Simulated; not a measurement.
## Ta2C from its elements: all-electron against pseudopotential results

```xyz
3
Lattice="3.1223 0.0000 0.0000 -1.5612 2.7040 0.0000 0.0000 0.0000 4.9608" Properties=species:S:1:pos:R:3 pbc="T T T"
Ta    0.0000    1.8027    1.2536
Ta    1.5612    0.9013    3.7071
C     0.0000    0.0000    0.0000
```

The cell comes from a relaxation on PAW files under the same functional, begun from a database entry that needn't be the ground state.

Computed with an electronic-structure code; functional PBE, scalar-relativistic. Settings: a Γ-centred 13×13×7 k mesh, Fermi–Dirac smearing of 0.05 eV, no spin polarisation. Methods: LAPW: all electrons, basis error target 0.5 meV/atom; PAW: frozen-core files, cutoff 420 eV; norm-conserving: pseudopotentials, cutoff 1116 eV.

The elements are taken as C graphite, Ta bcc, each relaxed on PAW files under the same functional and computed by the same method as the compound; zero-point and thermal terms are left out. PBE lacks dispersion, which leaves layered or molecular solids underbound, be they references or the compound itself.

Spin–orbit coupling is left out, which matters for the heavy atoms. The norm-conserving files are those that the library serves for this functional.

(1) Give the formation energy by each method, with the residual pressure at this cell and the LAPW gap.

(2) Give the LAPW value for one formula unit in kJ/mol.

(3) How does the cell move when LAPW relaxes it further?

Answers

(1) 

| method | ΔE(formation) (eV/atom) | P at this cell (GPa) | gap (eV) |
| --- | --- | --- | --- |
| LAPW | -0.613 | 0.05 | 0.00 |
| PAW | -0.618 | 0.03 | – |
| norm-conserving | -0.612 | 0.18 | – |

(2) -0.613 eV/atom × 3 atoms × 96.485 kJ/(mol·eV) = -177.4 kJ/mol, at zero temperature and without zero-point motion.

(3) It takes no step: the LAPW pressure of 0.05 GPa and the forces already lie within the run's tolerances.

Time and hardware: 4 timed runs behind this (inputs of 3 atoms) took 8 s to 2.9 min of wall time each, on one thread of Arm Neoverse V1. Launch command: `dft run input.yaml --threads 1 --pin off --max-ram 3072MiB --backend cpu --events-out ev --progress --plain --runs-dir out`. The hosts were shared, and the program was a development build.
